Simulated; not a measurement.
The elements of this relaxed trial crystal are hidden behind letters.

```
lattice vectors (Å)
   3.7722    0.0000    0.0000
   0.0000    3.7722    0.0000
   0.0000    0.0000    5.9926
fractional positions
X 0.0000 0.0000 0.0000
Z 0.5000 0.0000 0.5000
Z 0.0000 0.5000 0.5000
Q 0.5000 0.5000 0.2662
Q 0.5000 0.5000 0.7338
```

Theory: DFT PBE, scalar-relativistic, plane waves, PAW. Cutoff 420 eV, Γ-centred 10×10×6 mesh (5-atom cell), Gaussian smearing of 0.10 eV, no spin polarisation.

```
Space group                                : P4/mmm (No. 123)
Conventional cell                          : a = 3.772 Å, c = 5.993 Å
Volume per atom                            : 17.05 Å³
Density                                    : 4.88 g/cm³
Formation energy                           : −0.38 eV/atom
Gap on the 10×10×6 mesh of the 5-atom cell : 0 eV (a metal)
```

Energies are uncorrected and count from the elements' standard states at the same level.

Problem. X is an s-block element of period 4, Z is a d-block element of period 5 and Q is a p-block element of period 2. Which elements are they?

Solution. X = Ca, Z = Zr, Q = N, so the formula is CaZr2N2. Density times volume gives a mean mass of 4.88 × 17.05/1.6605 = 50.1 u per atom, and this set has 50.1 u. Among the elements that the hints allow, noble gases aside, only these give it. Ca is surrounded by 8 N at 3.11 Å and 8 Zr at 3.54 Å; Zr has 4 N at 2.35 Å, 4 Zr at 2.67 Å and 4 Ca at 3.54 Å; around N lie 4 Zr at 2.35 Å, 1 N at 2.80 Å and 4 Ca at 3.11 Å.

Symmetry constrained the relaxation, so the result can be a saddle point. Another cell of CaZr2N2 relaxed alike, in P-3m1, lies 0.76 eV/atom lower, so this cell isn't the stable form at this level.

Wall times with 5 atoms in the input, where recorded: PBE single point (2 runs), 7.7 to 22 s each; PBE cell relaxation (3 runs), 1.9 to 2.3 min each. They ran on one thread of Intel Xeon at 2.5 GHz (Skylake/Cascade Lake). Launch command: `dft run input.yaml --threads 1 --pin off --max-ram 2560MiB --backend cpu --events-out ev --progress --plain --runs-dir out`. Each time covers all that its run computed. The hosts were shared, so the times are rough. The program was a development build.
